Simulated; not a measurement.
# GaAsO4: O-17 NMR of the central transition

Cell: a refined structure from the COD, ions relaxed with PBE at fixed cell.

Space group P3_121 (No. 152); a = 4.9940, c = 11.3871 Å, γ = 120.00°.

```csv
site,Wyckoff,site symmetry,x,y,z
Ga,3a,.2.,0.4468,0.0000,0.3333
As,3b,.2.,0.4455,0.0000,0.8333
O7,6c,1,0.3919,0.3227,0.3805
O13,6c,1,0.3905,0.2997,0.8696
```

One atom of each set is listed.

The numbers come from a DFT calculation (r2SCAN, plane waves and PAW, scalar-relativistic, 500 eV cutoff, Γ-centred 5×5×2 k-points, Fermi–Dirac smearing 0.02 eV).

O-17 has I = 5/2 and Q = -25.58 mb (Pyykkö 2018); at 35.2 T its Larmor frequency is ν₀ = 203.3 MHz. Only the quadrupole interaction is simulated: positions count from each site's isotropic chemical shift, and J coupling is left out, as are shift anisotropy and dipolar coupling, which fast spinning averages.

Task: Simulate the second-order pattern (fast magic-angle spinning, Gaussian broadening 0.2 kHz) of site O13 (1 As at 1.70 Å, 1 Ga at 1.85 Å, angle 126°).

Result: The calculation gives C_Q = -8.71 MHz and η = 0.48, so ν_Q = 1.31 MHz and the centre of gravity lies at -11.9 ppm (-2.41 kHz).

offset (kHz), height and a bar:
```
   -6.100          0 
   -5.899          1 
   -5.698          7 ##
   -5.497          9 ###
   -5.296          9 ###
   -5.095          9 ###
   -4.894         10 ###
   -4.693         12 ###
   -4.492         24 #######
   -4.291         31 #########
   -4.090         34 ##########
   -3.889         37 ###########
   -3.689         41 ############
   -3.488         49 ###############
   -3.287         80 ########################
   -3.086        100 ##############################
   -2.885         77 #######################
   -2.684         70 #####################
   -2.483         68 #####################
   -2.282         70 #####################
   -2.081         75 #######################
   -1.880         91 ###########################
   -1.679         94 ############################
   -1.478         72 ######################
   -1.277         62 ###################
   -1.076         55 #################
   -0.875         51 ###############
   -0.674         47 ##############
   -0.473         44 #############
   -0.273         30 #########
   -0.072          4 #
    0.129          0
```

At O13 V_zz points along the shorter of its two bonds, to As (within 12°).

The largest force is 0.6 eV/Å, so the atoms aren't at the calculated equilibrium and relaxing them would move these values.

Hardware: 1 thread of Intel Xeon Platinum 8375C CPU @ 2.90GHz (Ice Lake) (x86_64; 90 cores open to the job, memory cap 2.5 GiB, no GPU), a shared host with a load of 0.8 a core. Wall time 70 s, CPU time 70 s, peak memory 1.1 GiB.
